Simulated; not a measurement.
Input

```yaml
crystal:
  lattice:
    - [0.0, 1.9417054382, 1.9417054382]
    - [1.9417054382, 0.0, 1.9417054382]
    - [1.9417054382, 1.9417054382, 0.0]
  atoms:
    - { symbol: Ir, position: [0.0, 0.0, 0.0] }
hamiltonian:
  xc: revpbe
  pseudopotentials:
    kind: paw_fr
    paw:
      Ir: "pseudopotentials/Ir.paw"
basis:
  ecutwfc: 420
  fft_grid_basis: typed
kpoints:
  mp_grid: { grid: [14, 14, 14], shift: [0, 0, 0] }
magnetization:
  noncollinear: true
  spin_orbit: true
scf:
  occupations: { method: fermi_dirac, width: 0.1 }
```

Terminal output

```
Engine: dft, x86_64-unknown-linux-gnu
Pseudopotentials: kind: paw_fr
Pseudopotential: Ir, paw_fr, valence charge 17, recommended cutoff 420 eV (normal) 
Functional definition: revPBE
  parameter kappa = 1.245
  parameter beta = 0.06672455060314922
  exchange = pbe_x(kappa = kappa, mu = beta*pi^2/3)
  correlation = pbe_c(beta = beta)
non-collinear run that drives no moment, with spin-orbit: no starting moment large enough to seed its density (crystal.atoms[].spin), no starting occupations that ask for one, no magnetisation constraint and no magnetic field, so the semilocal B_xc is pinned to zero
Crystal: 1 atoms, lattice volume = 14.641 Å³
Basis set: ecut = 420 eV, 283 PW (Γ)
Bands: 26, of which v1, the nominal top of the filled ones, is band 17 counted from 1 (16 counted from 0)
Symmetry: 48 space group operations + 48 with time reversal
Magnetic group: BNS 225.117 (UNI 1619), of the structure as read, at distance tolerance 2.4e-5 Å
k-points: 104 of 2744
Projection manifold: j_resolved (fully-relativistic pseudo-atomic orbitals)
Non-local potential: Ir, projectors of the file, l = 0: 3, l = 1: 4, l = 2: 4, l = 3: 2
PAW form: soft (Blöchl's): semilocal exchange-correlation on the pseudo side does not see the compensation charge
PAW frozen core: Ir, regenerated for the run's functional, and the local potential with it (the file was generated under x = pbe(κ = 0.804, μ = 0.2195149727645171), c = pbe(β = 0.06672455060314922))
PAW one-centre angular grid: Ir, 590 points (default); XC on 64 Gauss nodes
Initial density: superposition of atomic densities (chi_scale 0.1, normalization cell)
Initial wavefunctions: pseudopotential atomic-orbital guess
Functional: x = revpbe(κ = 1.245, μ = 0.2195149727645171), c = pbe(β = 0.06672455060314922)
SCF iter   1: F=—  HF=-11976.794589 eV  |F-HF|=—  |Δ(HF+E_count)|=         —  Δρ=4.63e-2  dr2=2.24e-1  dr2_m=0.00e0 (ungated)  ethr=3.10e-3  |M|=0.00e0 ∫|m|=0.00e0 μB  |m|>n=0.0e0 m-floor=0.0e0 τ_xc=0.0e0  β_m=0.30  ⟨swp⟩=6.0  Hψ=6419  notcnv=0  defer=68
SCF iter   2: F=—  HF=-11976.736626 eV  |F-HF|=—  |Δ(HF+E_count)|=   5.80e-2  Δρ=2.52e-2  dr2=4.28e-2  dr2_m=0.00e0 (ungated)  ethr=1.32e-3  |M|=0.00e0 ∫|m|=0.00e0 μB  |m|>n=0.0e0 m-floor=0.0e0 τ_xc=0.0e0  β_m=0.41  ⟨swp⟩=2.2  Hψ=2128  notcnv=0  defer=266
SCF iter   3: F=—  HF=-11976.726533 eV  |F-HF|=—  |Δ(HF+E_count)|=   1.01e-2  Δρ=9.28e-3  dr2=2.70e-3  dr2_m=0.00e0 (ungated)  ethr=2.52e-4  |M|=0.00e0 ∫|m|=0.00e0 μB  |m|>n=0.0e0 m-floor=0.0e0 τ_xc=0.0e0  β_m=0.65  ⟨swp⟩=2.0  Hψ=1890  notcnv=0  defer=266
SCF iter   4: F=—  HF=-11976.726236 eV  |F-HF|=—  |Δ(HF+E_count)|=   2.97e-4  Δρ=4.02e-4  dr2=1.81e-5  dr2_m=0.00e0 (ungated)  ethr=1.59e-5  |M|=0.00e0 ∫|m|=0.00e0 μB  |m|>n=0.0e0 m-floor=0.0e0 τ_xc=0.0e0  β_m=0.78  ⟨swp⟩=1.8  Hψ=1525  notcnv=0  defer=266
SCF iter   5: F=—  HF=-11976.726232 eV  |F-HF|=—  |Δ(HF+E_count)|=   3.61e-6  Δρ=6.31e-5  dr2=1.36e-7  dr2_m=0.00e0 (ungated)  ethr=1.07e-7  |M|=0.00e0 ∫|m|=0.00e0 μB  |m|>n=0.0e0 m-floor=0.0e0 τ_xc=0.0e0  β_m=0.86  ⟨swp⟩=2.5  Hψ=2027  notcnv=0  defer=266
SCF iter   6: F=-11976.726232 eV  HF=-11976.726232 eV  |F-HF|=2.67e-10  |Δ(HF+E_count)|=   7.36e-8  Δρ=4.16e-6  dr2=8.28e-10  dr2_m=0.00e0 (ungated)  ethr=5.88e-10  |M|=0.00e0 ∫|m|=0.00e0 μB  |m|>n=0.0e0 m-floor=0.0e0 τ_xc=0.0e0  ⟨swp⟩=2.0  Hψ=2666  notcnv=0
SCF 1 converged in 6 iterations: F = -11976.726232 eV  dr2 = 8.28e-10
SCF converged after 6 iterations
Magnetization: |M| = 0.0000 μB,  M = (+0.0000, +0.0000, +0.0000) μB
Absolute magnetization: 0.0000 μB (∫|m|)
  site 0: m = (+0.0000, +0.0000, +0.0000) μB, |m| = 0.0000 μB  (R = 1.13 Å)
Free energy (F): -11976.726232 eV
Harris-Foulkes:  -11976.726232 eV  (|F-HF|=2.67e-10)
Internal energy: -11976.691354 eV  (E = F + TS)
E sigma→0 (E₀):  -11976.708793 eV
Entropy (-TS):   -0.034878 eV (-34.878 meV/atom)
Fermi energy:    24.786454 eV
--- Per-component energies (eV) ---
  E_band       = -101.788621
  E_kinetic    = 621.393613
  E_local      = -1099.717294  (includes V_loc(G=0)·N_el)
  E_nonlocal   = 63.754671
  E_hartree    = 420.250213
  E_xc         = -267.664360
  E_vxc        = -299.514231  (∫ρ·V_xc dr)
  E_paw        = -9258.095410  (= ΣΔE_a)
  E_vpaw       = -228.206193  (= ΣTr[D̂ρ^β])
  E_aug_tail   = 0.000065  (compensation charges beyond the density's cutoff)
  E_ewald      = -2456.589435
  E_core_change = -0.023417  (= ΣΔE_core)
  E_smearing   = -0.034878  (= −TS)
  E_closure    = 0.000000  (closes the sum)
  Σ components = -11976.726232   (vs F -11976.726232, Δ=0.00e0)
```

The run behind this took 5.3 s on 2 threads (processor not recorded). The program was a development build.
